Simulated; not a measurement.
## Nb₂MoN₃: competing structures

Theory: DFT PBE, scalar-relativistic, plane waves, PAW. All cells share a 420 eV cutoff and Γ-centred k meshes spaced at most about 0.3 Å⁻¹ (about 0.25 or finer for metals, 2π included). No spin polarisation.

Formation energies are uncorrected and refer to the elements' standard structures at the same level (N₂ as a molecule).

All energies are static (0 K, no zero-point motion). Only the structures computed here compete, so a lower one can exist.

Invented guesses were relaxed alike, and ends that match in structure were merged. ΔE counts from the first row. Coordination counts N atoms around Mo and Nb (those within 1.25 times the shortest such distance or 1.15 times the sum of covalent radii, 1.27 where that leaves under three). The ends were matched against large subsets of the Crystallography Open Database and the Materials Project, so a missing match doesn't prove that a structure is unreported.

```csv
#,reached from,type and space group,atoms,Å³/atom,coordination,ΔE (meV/atom),gap on mesh (eV),in databases
1,a cell proposed by chemical analogy,P-62m (No. 189),6,10.7,"Nb 6, Mo 6",0,0.00,no match
2,a cell proposed by chemical analogy,P-6m2 (No. 187),6,10.7,"Nb 6, Mo 6",28,0.00,no match
3,a cell proposed by chemical analogy,P6_3/mmc (No. 194),12,10.6,"Nb 6, Mo 6",110,0.00,no match
```

The lowest: Space group P-62m (No. 189), hexagonal, a = 5.083 Å, c = 2.862 Å. Nb has 6 N at 2.22 Å, 5 Nb at 2.86–2.93 Å and 3 Mo at 2.93 Å; Mo has 6 N at 2.21 Å, 2 Mo at 2.86 Å and 6 Nb at 2.93 Å; around N lie 2 Mo at 2.21 Å and 4 Nb at 2.22 Å. Its energy over the elements is −0.87 eV/atom. Whether it is stable depends on the other phases of the system, which aren't compared here. An observed structure of this formula, if there is one, may be missing.

```cif
data_structure
_symmetry_space_group_name_H-M 'P 1'
_symmetry_Int_Tables_number 1
_cell_length_a 5.0835
_cell_length_b 5.0835
_cell_length_c 2.8622
_cell_angle_alpha 90.000
_cell_angle_beta 90.000
_cell_angle_gamma 120.000
_cell_volume 64.06
loop_
_atom_site_label
_atom_site_type_symbol
_atom_site_fract_x
_atom_site_fract_y
_atom_site_fract_z
_atom_site_occupancy
Nb1 Nb 0.33333 0.66667 0.00000 1
Nb2 Nb 0.66667 0.33333 0.00000 1
Mo1 Mo 0.00000 0.00000 0.00000 1
N1 N 0.33241 0.00000 0.50000 1
N2 N 0.66759 0.66759 0.50000 1
N3 N 0.00000 0.33241 0.50000 1
```

The second: Space group P-6m2 (No. 187), hexagonal, a = 2.939 Å, c = 8.575 Å. Around Nb lie 6 N at 2.23 Å, 1 Mo at 2.84 Å and 7 Nb at 2.89–2.94 Å; Mo has 6 N at 2.20 Å and 2 Nb at 2.84 Å; N on a site of symmetry 3m is surrounded by 3 Mo at 2.20 Å and 3 Nb at 2.23 Å; N on a site of symmetry -6m2 has 6 Nb at 2.23 Å. Counting N atoms around Mo and Nb, the first and the second both have Nb 6, Mo 6. Cells relaxed within their symmetry can be saddle points.

```cif
data_structure
_symmetry_space_group_name_H-M 'P-6m2'
_symmetry_Int_Tables_number 187
_cell_length_a 2.9391
_cell_length_b 2.9391
_cell_length_c 8.5749
_cell_angle_alpha 90.000
_cell_angle_beta 90.000
_cell_angle_gamma 120.000
_cell_volume 64.15
loop_
_atom_site_label
_atom_site_type_symbol
_atom_site_symmetry_multiplicity
_atom_site_Wyckoff_symbol
_atom_site_fract_x
_atom_site_fract_y
_atom_site_fract_z
_atom_site_occupancy
Nb1 Nb 2 g 0.00000 0.00000 0.66862 1
Mo1 Mo 1 a 0.00000 0.00000 0.00000 1
N1 N 2 h 0.33333 0.66667 0.83751 1
N2 N 1 d 0.33333 0.66667 0.50000 1
```

Some types were kept out of the candidates beforehand, so the set may lack a known form.
